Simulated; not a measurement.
All numbers below come from an electronic-structure code, DFT PBE, scalar-relativistic, plane waves, PAW. All cells share a 420 eV cutoff and Γ-centred k meshes spaced at most about 0.3 Å⁻¹ (about 0.25 or finer for metals, 2π included). No spin polarisation.

All energies are static (0 K, no zero-point motion).

Question: Order these relaxed structures of ZrMo2C3 by energy, lowest first, with the energy over the lowest of them.
1.

```
CELL_PARAMETERS angstrom
-1.58578 1.58578 6.66618
1.58578 -1.58578 6.66618
1.58578 1.58578 -6.66618
ATOMIC_POSITIONS crystal
Zr 0.00000 0.00000 0.00000
Mo 0.33409 0.33409 0.00000
Mo 0.66590 0.66590 0.00000
C 0.17153 0.17153 0.00000
C 0.82847 0.82847 0.00000
C 0.50000 0.50000 0.00000
```

2.

```
CELL_PARAMETERS angstrom
3.14920 0.00000 0.00000
-1.57460 2.72729 0.00000
0.00000 0.00000 7.79028
ATOMIC_POSITIONS crystal
Zr 0.00000 0.00000 0.00000
Mo 0.33333 0.66667 0.33711
Mo 0.66667 0.33333 0.66289
C 0.66667 0.33333 0.18128
C 0.33333 0.66667 0.81872
C 0.00000 0.00000 0.50000
```

3.

```
CELL_PARAMETERS angstrom
1.54492 0.89196 8.11553
-1.54492 0.89196 8.11553
0.00000 -1.78392 8.11553
ATOMIC_POSITIONS crystal
Zr 0.00063 0.00063 0.00063
Mo 0.55661 0.55661 0.55661
Mo 0.44200 0.44200 0.44200
C 0.27442 0.27442 0.27442
C 0.72557 0.72557 0.72557
C 0.16744 0.16744 0.16744
```

Answer: 3 (0 meV/atom), 2 (90 meV/atom), 1 (140 meV/atom). Forms: cell 3 R3m; cell 2 P-3m1; cell 1 I4/mmm. Counting C atoms around Mo and Zr (those within 1.25 times the shortest such distance or 1.15 times the sum of covalent radii, 1.27 where that leaves under three): cell 3 has Zr 6, Mo 6; cell 2 has Zr 6, Mo 6; cell 1 has Zr 6, Mo 6. All come from invented guesses.

Cells relaxed within their symmetry can be saddle points. Some candidate types were left out of the draw beforehand, so a known form may be missing.
